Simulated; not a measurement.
# Structure optimisation: silicon, beta-Sn type

These are results of DFT, RPBE, plane waves (420 eV) with PAW, scalar-relativistic, not measurements. The PAW files were generated under PBE, with cores re-solved for the functional.

k-point mesh 13×13×9, Fermi-Dirac smearing 0.1 eV, no spin polarisation. Cell and atoms relax.

Starting structure:

```yaml
crystal:
  lattice:
    - [-2.43502, 2.43502, 1.32952]
    - [2.43502, -2.43502, 1.32952]
    - [2.43502, 2.43502, -1.32952]
  atoms:
    - { symbol: Si, position: [0.00000, 0.00000, 0.00000] }
    - { symbol: Si, position: [0.75000, 0.25000, 0.50000] }
```

Question: What cell does the relaxation end in?

Answer: I4_1/amd with a = 4.826 Å, c = 2.673 Å (c/a = 0.554); 15.57 Å³ per atom against 15.77 at the start (-1.3 %).

Question: How much energy does the relaxation gain?

Answer: 1.6 meV per atom.

Path of the relaxation (the plane waves are chosen anew near the end, which can shift the energy a little):

```tsv
step	E − E(final) (meV/atom)	V (Å³/atom)	P (GPa)	max force (eV/Å)
0	1.63	15.766	-1.40	0.002
1	0.30	15.589	-0.24	0.002
2	0.02	15.544	0.11	0.000
3	-0.02	15.559	0.04	0.000
4	-0.02	15.565	0.00	0.000
5	0.00	15.565	0.00	0.000
```

The k-point mesh keeps fewer symmetry operations than the starting structure has, so the cell can leave it.

Timing: the RPBE relaxation behind this (2 atoms in its input) took 27 s of wall time on 2 threads of Arm Neoverse N1. The host was shared, so the time is rough. The program was a development build.
